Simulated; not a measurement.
Level of theory: DFT PBE, scalar-relativistic, plane waves, PAW. All cells share a 420 eV cutoff and Γ-centred k meshes spaced at most about 0.3 Å⁻¹ (about 0.25 or finer for metals, 2π included). No spin polarisation.

These are static total energies at zero pressure.

Question: Order these relaxed structures of Zn4SeO3 by energy, lowest first, with the energy over the lowest of them.
A.

```
Zn Se O
1.0
     6.93615    0.00000    0.00000
    -3.46808    6.00689    0.00000
     0.00000    0.00000    5.60618
Zn Se O
8 2 6
Direct
  0.33333 0.66667 0.44891
  0.29455 0.14728 0.35897
  0.85272 0.70545 0.35897
  0.85272 0.14728 0.35897
  0.66667 0.33333 0.94891
  0.14728 0.29455 0.85897
  0.70545 0.85272 0.85897
  0.14728 0.85272 0.85897
  0.66667 0.33333 0.51056
  0.33333 0.66667 0.01056
  0.16017 0.32033 0.50287
  0.16017 0.83983 0.50287
  0.67967 0.83983 0.50287
  0.32033 0.16017 0.00287
  0.83983 0.67967 0.00287
  0.83983 0.16017 0.00287
```

B.

```
Zn Se O
1.0
     3.44251    0.00000    0.00000
    -1.72125    2.98130    0.00000
     0.00000    0.00000   11.45878
Zn Se O
4 1 3
Direct
  0.33333 0.66667 0.46208
  0.00000 0.00000 0.23888
  0.66667 0.33333 0.68376
  0.33333 0.66667 0.90558
  0.00000 0.00000 0.01910
  0.33333 0.66667 0.28563
  0.66667 0.33333 0.51024
  0.33333 0.66667 0.73473
```

Answer: A (0 meV/atom), B (67 meV/atom). Forms: A P6_3mc; B P3m1. Counting O or Se atoms around Zn (for each partner element, those within 1.25 times its shortest distance or 1.15 times the sum of covalent radii, where it is the nearest in units of that sum or under 1.3): A has Zn 4; B has Zn 4. Both come from invented guesses.

Cells relaxed within their symmetry can be saddle points. Some candidate types were left out of the draw beforehand, so a known form may be missing.
